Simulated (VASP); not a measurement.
System: LaN (rock salt type, first atom moved by 0.06 Å along [111]), 2 atoms in the cell.

```
La N
1.0
     0.00000    2.66000    2.66000
     2.66000    0.00000    2.66000
     2.66000    2.66000    0.00000
La N
1 1
Direct
  0.00651 0.00651 0.00651
  0.50000 0.50000 0.50000
```

Code and potentials: VASP, La/N, 520 eV. Settings: k-mesh 4×4×4 Γ-centred; Fermi–Dirac smearing of 0.05 eV; no spin polarisation; no spin–orbit coupling. For HSE06: HFSCREEN = 0.208; HFRCUT = 0; PRECFOCK = Normal.

Plain PBE gives:

```
Pressure        : -1.13 GPa
Gap on the mesh : no clear gap
```

| atom | Fx (eV/Å) | Fy (eV/Å) | Fz (eV/Å) |
| --- | --- | --- | --- |
| La1 | 0.144 | 0.144 | 0.144 |
| N2 | -0.144 | -0.144 | -0.144 |

Task: What changes under HSE06?

Result: The pressure goes down by 1.41 GPa to -2.54 GPa; gap on the mesh: 0.94 eV; the forces move by 28 meV/Å (rms):

```json
{"atom": "La1", "Fx (eV/Å)": "0.128", "Fy (eV/Å)": "0.128", "Fz (eV/Å)": "0.128"}
{"atom": "N2", "Fx (eV/Å)": "-0.128", "Fy (eV/Å)": "-0.128", "Fz (eV/Å)": "-0.128"}
```

VASP prints the stress at a fixed plane-wave basis, so it holds the Pulay stress of this cutoff.

The k-mesh is coarse, so these values belong to this mesh and can lie far from the converged ones. Where the force pushes the moved atom further off its site, the soft mode may be real or faked by the k-mesh. A gap read on the mesh is an upper bound of this method's gap, since the mesh can miss a band edge. Spin–orbit coupling is left out; with heavy elements it can shift the gap and split levels by tenths of an eV. Potentials made with PBE were used with another functional (at least in: VASP, La/N, 520 eV (HSE06)).

Run times: of two timed runs behind this (inputs of 2 atoms), the shorter took 5.3 s of wall time and the longer 5.5 min, on one MPI rank (processor not recorded). Launch command: `vasp_std`. The hosts were shared, so the times are rough.
